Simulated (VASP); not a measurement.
# VASP 6.6.1, PBE0 single-point calculation, ZnO (zincblende)

INCAR

```
PRECFOCK = Fast
ALGO = Normal
NBANDS = 16
ENCUT = 520
PREC = Accurate
NELM = 120
LASPH = .TRUE.
LWAVE = .FALSE.
IBRION = -1
LREAL = .FALSE.
ISMEAR = 0
NSW = 0
HFRCUT = -1
ISTART = 1
LCHARG = .FALSE.
SIGMA = 0.01
AEXX = 0.25
ISIF = 2
GGA = PE
EDIFF = 1E-7
LHFCALC = .TRUE.
```

The run starts from the orbitals of a PBE run on the same cell and mesh.

KPOINTS

```
KPOINTS created by Atomic Simulation Environment
0
Gamma
6 6 6
0 0 0
```

KPOINTS_OPT

```
special points
6
Reciprocal
0.0000000000 0.0000000000 0.0000000000 1
0.5000000000 0.0000000000 0.5000000000 1
0.5000000000 0.2500000000 0.7500000000 1
0.3750000000 0.3750000000 0.7500000000 1
0.5000000000 0.5000000000 0.5000000000 1
0.6250000000 0.2500000000 0.6250000000 1
```

POSCAR

```
Zn O
 1.0000000000000000
     0.0000000000000000    2.2763938182494741    2.2763938182494741
     2.2763938182494741    0.0000000000000000    2.2763938182494741
     2.2763938182494741    2.2763938182494741    0.0000000000000000
 Zn  O
   1   1
Cartesian
  0.0000000000000000  0.0000000000000000 -0.0000000000000000
  1.1381969091247373  1.1381969091247373  1.1381969091247373
```

VASP ran with the recommended PBE PAW datasets (18 valence electrons in the cell).

Command

```
mpirun -np 1 vasp_std
```

From OUTCAR

```
k-points           NKPTS =     16   k-points in BZ     NKDIM =    216   number of bands    NBANDS=     16

   NELECT =      18.0000    total number of electrons

   dimension x,y,z NGX =    24 NGY =   24 NGZ =   24
   dimension x,y,z NGXF=    48 NGYF=   48 NGZF=   48

  energy-cutoff  :      520.00
  volume of cell :       23.59
      direct lattice vectors                 reciprocal lattice vectors
     0.000000000  2.276393818  2.276393818    -0.219645650  0.219645650  0.219645650
     2.276393818  0.000000000  2.276393818     0.219645650 -0.219645650  0.219645650
     2.276393818  2.276393818  0.000000000     0.219645650  0.219645650 -0.219645650

 k-points in reciprocal lattice and weights: KPOINTS created by Atomic Simulation Env
   0.00000000  0.00000000  0.00000000       0.005
   0.16666667  0.00000000  0.00000000       0.037
   0.33333333  0.00000000  0.00000000       0.037
   0.50000000  0.00000000  0.00000000       0.019
   0.16666667  0.16666667  0.00000000       0.028
   0.33333333  0.16666667  0.00000000       0.111
   0.50000000  0.16666667  0.00000000       0.111
  -0.33333333  0.16666667  0.00000000       0.111
   ...

 E-fermi :  -0.2985

 k-point     1 :       0.0000    0.0000    0.0000
  band No.  band energies     occupation
      1     -19.9537      2.00000
      2      -7.1311      2.00000
      3      -7.1311      2.00000
      4      -7.1311      2.00000
      5      -5.9315      2.00000
      6      -5.9315      2.00000
      7      -0.3655      2.00000
      8      -0.3655      2.00000
      9      -0.3655      2.00000
     10       2.6947      0.00000
     11      16.0481      0.00000
     12      16.0482      0.00000
     13      16.0482      0.00000
     14      22.7711      0.00000
     15      23.1576      0.00000
     16      23.1576      0.00000

 k-point     2 :       0.1667    0.0000    0.0000
  band No.  band energies     occupation
      1     -19.7788      2.00000
      2      -7.1709      2.00000
      3      -7.0501      2.00000
      4      -7.0501      2.00000
      5      -5.9402      2.00000
      6      -5.9402      2.00000
      7      -1.8650      2.00000
      8      -0.5843      2.00000
      9      -0.5843      2.00000
     10       4.2931      0.00000
     11      14.1130      0.00000
     12      16.2466      0.00000
     13      16.2466      0.00000
     14      21.0847      0.00000
     15      21.7269      0.00000
     16      21.7269      0.00000

 k-point     3 :       0.3333    0.0000    0.0000
  band No.  band energies     occupation
      1     -19.4114      2.00000
      2      -6.9836      2.00000
      3      -6.9170      2.00000
      4      -6.9170      2.00000
      5      -5.9031      2.00000
      6      -5.9031      2.00000
      7      -4.0231      2.00000
      8      -1.0209      2.00000
      9      -1.0208      2.00000
     10       6.5683      0.00000
     11      11.6183      0.00000
     12      15.9885      0.00000
     13      15.9885      0.00000
     14      20.0228      0.00000
     15      22.3703      0.00000
     16      22.3703      0.00000

 k-point     4 :       0.5000    0.0000    0.0000
  band No.  band energies     occupation
      1     -19.2181      2.00000
      2      -6.8727      2.00000
      3      -6.8727      2.00000
      4      -6.3939      2.00000
      5      -5.8467      2.00000
      6      -5.8467      2.00000
      7      -5.4414      2.00000
      8      -1.2433      2.00000
      9      -1.2432      2.00000
     10       7.8552      0.00000
     11      10.3904      0.00000
     12      15.6593      0.00000
     13      15.6594      0.00000
     14      19.8662      0.00000
     15      23.8246      0.00000
     16      23.8246      0.00000

 k-point     5 :       0.1667    0.1667    0.0000
  band No.  band energies     occupation
      1     -19.7219      2.00000
      2      -7.2655      2.00000
      3      -6.9741      2.00000
      4      -6.9741      2.00000
      5      -6.0044      2.00000
      6      -5.8951      2.00000
      7      -1.7336      2.00000
      8      -0.9290      2.00000
      9      -0.9290      2.00000
     10       4.7006      0.00000
     11      14.2333      0.00000
     12      16.1066      0.00000
     13      16.1066      0.00000
     14      17.6732      0.00000
     15      25.3688      0.00000
     16      25.3688      0.00000

 k-point     6 :       0.3333    0.1667    0.0000
  band No.  band energies     occupation
      1     -19.4202      2.00000
      2      -7.2253      2.00000
      3      -6.8074      2.00000
      4      -6.8048      2.00000
      5      -5.9994      2.00000
      6      -5.8571      2.00000
      7      -3.2814      2.00000
      8      -1.4411      2.00000
      9      -1.4042      2.00000
     10       6.5337      0.00000
     11      12.4644      0.00000
     12      14.6487      0.00000
     13      16.1894      0.00000
     14      18.3978      0.00000
     15      24.1407      0.00000
     16      24.8930      0.00000

 k-point     7 :       0.5000    0.1667    0.0000
  band No.  band energies     occupation
      1     -19.1674      2.00000
      2      -6.9586      2.00000
      3      -6.7397      2.00000
      4      -6.4328      2.00000
      5      -5.8421      2.00000
      6      -5.7496      2.00000
      7      -5.0717      2.00000
      8      -1.9803      2.00000
      9      -1.6051      2.00000
     10       8.5608      0.00000
     11      10.5182      0.00000
     12      14.0919      0.00000
     13      16.0382      0.00000
     14      19.9724      0.00000
     15      24.0597      0.00000
     16      24.7826      0.00000

 k-point     8 :      -0.3333    0.1667    0.0000
  band No.  band energies     occupation
      1     -19.2300      2.00000
      2      -6.8967      2.00000
      3      -6.7957      2.00000
      4      -6.6591      2.00000
      5      -5.9406      2.00000
      6      -5.7997      2.00000
      7      -4.5313      2.00000
      8      -2.1722      2.00000
      9      -1.2465      2.00000
     10       8.1602      0.00000
     11      11.0627      0.00000
     12      13.7198      0.00000
     13      16.2685      0.00000
     14      21.4039      0.00000
     15      22.0179      0.00000
     16      24.3860      0.00000

 k-point     9 :      -0.1667    0.1667    0.0000
  band No.  band energies     occupation
      1     -19.5397      2.00000
      2      -7.1382      2.00000
      3      -6.9467      2.00000
      4      -6.9295      2.00000
      5      -5.9893      2.00000
      6      -5.8789      2.00000
      7      -2.8705      2.00000
      8      -1.5503      2.00000
      9      -0.7407      2.00000
     10       5.9442      0.00000
     11      13.2658      0.00000
     12      14.1418      0.00000
     13      16.7818      0.00000
     14      20.0383      0.00000
     15      21.4527      0.00000
     16      24.6614      0.00000

 k-point    10 :       0.3333    0.3333    0.0000
  band No.  band energies     occupation
      1     -19.2435      2.00000
      2      -7.3882      2.00000
      3      -6.5543      2.00000
      4      -6.5543      2.00000
      5      -6.0568      2.00000
      6      -5.8217      2.00000
      7      -3.2414      2.00000
      8      -2.1099      2.00000
      9      -2.1098      2.00000
     10       6.8924      0.00000
     11      12.1597      0.00000
     12      14.3052      0.00000
     13      16.6954      0.00000
     14      16.6954      0.00000
     15      25.4847      0.00000
     16      27.5784      0.00000

 k-point    11 :       0.5000    0.3333    0.0000
  band No.  band energies     occupation
      1     -19.0575      2.00000
      2      -7.2294      2.00000
      3      -6.4284      2.00000
      4      -6.3440      2.00000
      5      -5.8190      2.00000
      6      -5.7786      2.00000
      7      -4.2118      2.00000
      8      -2.8973      2.00000
      9      -2.3596      2.00000
     10       7.9740      0.00000
     11      11.6608      0.00000
     12      13.4557      0.00000
     13      16.7926      0.00000
     14      17.3436      0.00000
     15      25.7925      0.00000
     16      27.4810      0.00000

 k-point    12 :      -0.3333    0.3333    0.0000
  band No.  band energies     occupation
      1     -19.0528      2.00000
      2      -7.0162      2.00000
      3      -6.5536      2.00000
      4      -6.0878      2.00000
      5      -5.9080      2.00000
      6      -5.6241      2.00000
      7      -4.8586      2.00000
      8      -3.3445      2.00000
      9      -1.9064      2.00000
     10       9.5751      0.00000
     11      10.6170      0.00000
     12      12.8318      0.00000
     13      16.5440      0.00000
     14      18.9234      0.00000
     15      24.2855      0.00000
     16      27.5515      0.00000

 ...

  Total        0.3991363      0.3991363      0.3991363     -0.0000000      0.0000000      0.0000000
  in kB       27.1056375     27.1056375     27.1056375     -0.0000000      0.0000000      0.0000000
  external PRESSURE =      27.1056375 kB  Pullay stress =       0.0000000 kB

 POSITION                                       TOTAL-FORCE (eV/Angst)
 -----------------------------------------------------------------------------------
      0.00000      0.00000      0.00000        -0.000000     -0.000000     -0.000000
      1.13820      1.13820      1.13820         0.000000      0.000000      0.000000
 -----------------------------------------------------------------------------------
    total drift:                                0.000002     -0.000019     -0.000001

  FREE ENERGIE OF THE ION-ELECTRON SYSTEM (eV)
  ---------------------------------------------------
  free  energy   TOTEN  =       -11.9045072229 eV

  energy  without entropy=      -11.9045072229  energy(sigma->0) =      -11.90450722
```

```json
{
 "gap between bands v and c": "3.06 eV",
 "least direct gap": "3.06 eV",
 "pressure": "2.7 GPa"
}
```

Band v is the last that the valence electrons fill when counted band by band, and c is the next.
